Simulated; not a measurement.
ZrTa₃Ge₄: a bulk modulus from differences

The cell was found from a structure generator's guess, not taken from experiment.

Theory: DFT PBE, scalar-relativistic, plane waves, PAW. Plane waves to 420 eV, a 6×6×6 mesh through Γ for the 8-atom cell and 0.10 eV Gaussian smearing; no spin polarisation.

```cif
data_structure
_symmetry_space_group_name_H-M 'P 1'
_symmetry_Int_Tables_number 1
_cell_length_a 5.2053
_cell_length_b 5.2053
_cell_length_c 5.2053
_cell_angle_alpha 89.159
_cell_angle_beta 89.159
_cell_angle_gamma 89.159
_cell_volume 140.99
loop_
_atom_site_label
_atom_site_type_symbol
_atom_site_fract_x
_atom_site_fract_y
_atom_site_fract_z
_atom_site_occupancy
Zr1 Zr 0.64300 0.64300 0.64300 1
Ta1 Ta 0.86538 0.13621 0.35270 1
Ta2 Ta 0.13621 0.35270 0.86538 1
Ta3 Ta 0.35270 0.86538 0.13621 1
Ge1 Ge 0.34704 0.34704 0.34704 1
Ge2 Ge 0.15429 0.84752 0.65385 1
Ge3 Ge 0.84752 0.65385 0.15429 1
Ge4 Ge 0.65385 0.15429 0.84752 1
```

The cell was set to several volumes, with shape and atoms relaxed at each where symmetry leaves them free. Pressure is positive in compression, and energies count from the lowest row. No row has a gap on its mesh.

```
row  V (Å³/atom)  P (GPa)  ΔE (meV/atom)
  1       15.509    25.99          153.4
  2       16.038    17.86           81.4
  3       16.567        ?              ?
  4       17.095     5.03            8.1
  5       17.624     0.02            0.0
  6       18.153    -4.25            7.2
  7       18.681    -7.84           27.3
  8       19.386   -11.75           70.7
```

Question: Find B = −V·ΔP/ΔV from rows 4 and 6 and from rows 1 and 2, and from the two its slope B′ and its value B0 at zero pressure.

Answer: Rows 4 and 6 give −(17.095 + 18.153)/2 × (-4.25 − (5.03))/(18.153 − 17.095) = 154.6 GPa at a mean pressure of 0.39 GPa. Rows 1 and 2 give −(15.509 + 16.038)/2 × (17.86 − (25.99))/(16.038 − 15.509) = 242.4 GPa at a mean pressure of 21.92 GPa. So B′ = (242.4 − 154.6)/(21.92 − (0.39)) = 4.08 and B0 = 154.6 − 4.08 × (0.39) = 153.0 GPa. A third-order Birch–Murnaghan fit to all the energies gives B0 = 153.3 GPa and B′ = 4.4.

Question: Estimate the pressure and energy of row 3.

Answer: From row 5, V0 = 17.624 × (1 + (0.02)/153.0) = 17.626 Å³/atom. Murnaghan's form P = (B0/B′)·[(V0/V)^B′ − 1] gives (153.0/4.08) × [(17.626/16.567)^4.08 − 1] = 10.79 GPa; the computed pressure is 10.93 GPa, so the estimate is off by -0.14 GPa. The work of compression from row 4, with the mean of the two pressures, gives ΔE = 8.1 + (10.79 + 5.03)/2 × (17.095 − 16.567)/160.2 × 1000 = 34.2 meV/atom (1 eV/Å³ = 160.2 GPa); the computed value is 34.2 meV/atom.

These runs have no spin–orbit coupling, which can matter for Ta. All volumes keep the k mesh of the relaxed cell. A structure relaxed within its symmetry needn't be a true minimum.

Wall-clock times with 8 atoms in the input, where recorded: PBE cell relaxation (2 runs), 39 s to 3.3 min each; PBE fixed-volume relaxation (7 runs), 1.9 to 3.7 min each. They ran on one thread of Intel Xeon Platinum 8259CL (Skylake/Cascade Lake). Launch command: `dft run input.yaml --threads 1 --pin off --max-ram 2560MiB --backend cpu --events-out ev --progress --plain --runs-dir out`. The times give a sense of scale, and aren't a controlled comparison. The hosts were shared, so the times are rough. The program was a development build.
